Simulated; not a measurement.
An ordered 4-atom cell of Rb2ClF on the rocksalt lattice (R-3m), relaxed with r2SCAN: 4 runs, each a calculation of independent-particle optics. The symmetry is R-3m (No. 166, trigonal); a = 4.295 Å, c = 21.400 Å in the conventional setting, 28.49 Å³ an atom. F is surrounded by 6 Rb at 2.90 Å; Cl is surrounded by 6 Rb at 3.23 Å; Rb is surrounded by 3 F at 2.90 Å and 3 Cl at 3.23 Å. No spin polarisation. The prototype was imposed, so other structures may be more stable.

```
CELL_PARAMETERS angstrom
2.14755 1.23989 7.13338
-2.14755 1.23989 7.13338
0.00000 -2.47978 7.13338
ATOMIC_POSITIONS crystal
F 0.00000 0.00000 0.00000
Cl 0.50000 0.50000 0.50000
Rb 0.26339 0.26339 0.26339
Rb 0.73661 0.73661 0.73661
```

On meshes this coarse, single peaks can be features of the mesh. No local fields, no excitons; the zone sum runs over the cells of the mesh, and ε∞ includes the bands left out of the spectrum. Up to four peaks are listed, those above 15 % of the tallest and inside the complete range; the four can differ from row to row. Rows marked drawn have settings drawn at random (some not listed).

```tsv
functional	k mesh	broadening (eV)	scissors (eV)	range (eV)	settings	direct gap on the mesh before scissors (eV)	ε∞ xx	ε∞ yy	ε∞ zz	complete up to (eV)	tallest peaks of mean ε₂ (eV)
PBE	6×6×6	0.1	0.00	0–20	chosen	4.89	2.48	2.48	2.52	20.0	10.25 11.00 15.50 17.85
r2SCAN	6×6×6	0.1	0.00	0–20	chosen	5.49	2.34	2.34	2.38	20.0	11.05 11.90 16.25 18.85
PBE	6×6×6	0.1	1.36 (to HSE06)	0–20	chosen	4.89	2.32	2.32	2.36	20.0	11.60 12.35 16.90 19.20
PBE	4×4×4	0.03	1.50	0–15	drawn	4.89	2.31	2.31	2.34	15.0	8.80 9.80 11.80 12.60
```

Timing: 4 timed runs behind this (inputs of 4 atoms) took 11 to 58 s of wall time each, on 4 threads of Arm Neoverse V1. Launch command: `dft run input.yaml --threads 4 --pin off --max-ram 3686MiB --backend cpu --events-out ev --progress --plain --runs-dir out`. The hosts were shared, and the program was a development build.
